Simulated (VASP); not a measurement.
Set up this calculation in VASP 6.6.1, as the native input.

```
Task                               : work function
Functional                         : PBE0
Potentials or basis                : VASP PAW PBE potentials, release 64 (Se, Ta_pv)
Cutoff                             : 520 eV
k mesh                             : 6 × 6 × 1
Occupations                        : gaussian, width 0.08 eV
Spin                               : no spin polarisation
Grid for exact exchange (PRECFOCK) : Fast
Exchange at q = 0                  : default
Dipole correction                  : yes
Further INCAR settings             : ALGO = Normal; EDIFF = 1e-06
```

The system is TaSe2, a sheet with vacuum.

```
Se Ta
1.0
     3.39415    0.00000    0.00000
    -1.69707    2.93942    0.00000
     0.00000    0.00000   19.34000
Se Ta
2 1
Direct
  0.66667 0.33333 0.41340
  0.66667 0.33333 0.58660
  0.33333 0.66667 0.50000
```

The cell was built by a generator and needn't be a form met in nature.

One way to write it, as run:

POSCAR

```
TaSe2                                   
1.0
    3.3941451240     -0.0000000000      0.0000000000
   -1.6970725620      2.9394158986      0.0000000000
    0.0000000000      0.0000000000     19.3400000000
  Se              Ta            
     2     1
Direct
     0.6666669999999968    0.3333330000000032    0.4133980953700258
     0.6666669999999968    0.3333330000000032    0.5866019046299739
     0.3333330000000032    0.6666669999999968    0.5000000000000000
```

INCAR.step1

```
SYSTEM = TaSe2
  PREC = Accurate
  ENCUT = 520
  EDIFF = 1E-5
  ISMEAR = 0
  SIGMA = 0.08
  LREAL = .FALSE.
  LASPH = .TRUE.
  NELM = 100
  ALGO = Normal
  ISIF = 2
  LWAVE = .TRUE.
  LDIPOL = .TRUE.
  IDIPOL = 3
  DIPOL = 0.5 0.5 0.500
  GGA = PE
  KPAR = 4
```

INCAR.step2

```
SYSTEM = TaSe2
  PREC = Accurate
  ENCUT = 520
  EDIFF = 1E-6
  ISMEAR = 0
  SIGMA = 0.08
  LREAL = .FALSE.
  LASPH = .TRUE.
  NELM = 100
  ALGO = Normal
  ISIF = 2
  LWAVE = .FALSE.
  LCHARG = .TRUE.
  LDIPOL = .TRUE.
  IDIPOL = 3
  DIPOL = 0.5 0.5 0.500
  GGA = PE
  LHFCALC = .TRUE.
  AEXX = 0.25
  PRECFOCK = Fast
  LVHAR = .TRUE.
  LVACPOTAV = .TRUE.
  ISTART = 1
  KPAR = 4
```

KPOINTS

```
regular mesh
0
G
  6 6 1
  0 0 0
```

Potentials or basis: VASP PAW PBE potentials, release 64 (Se, Ta_pv).

Launch:

```console
$ cat potpaw_PBE.64/Se/POTCAR potpaw_PBE.64/Ta_pv/POTCAR > POTCAR
$ cp INCAR.step1 INCAR
$ mpirun -np 4 vasp_std > vasp.out
$ cp INCAR.step2 INCAR
$ mpirun -np 4 vasp_std > vasp.out
```

It gave:

The largest force is 0.033 eV/Å. The band gap on the k mesh is none (metal or under the smearing width) and the work function of the upper face is 5.30 eV. The work function of the lower face is 5.30 eV.

Caveat: the PAW data sets were made with another functional, which shifts forces and pressure a little.

It took 120 s on 4 MPI ranks on Intel(R) Xeon(R) Platinum 8488C (Sapphire Rapids), with other jobs on the host, peak memory 0.33 GiB a rank.
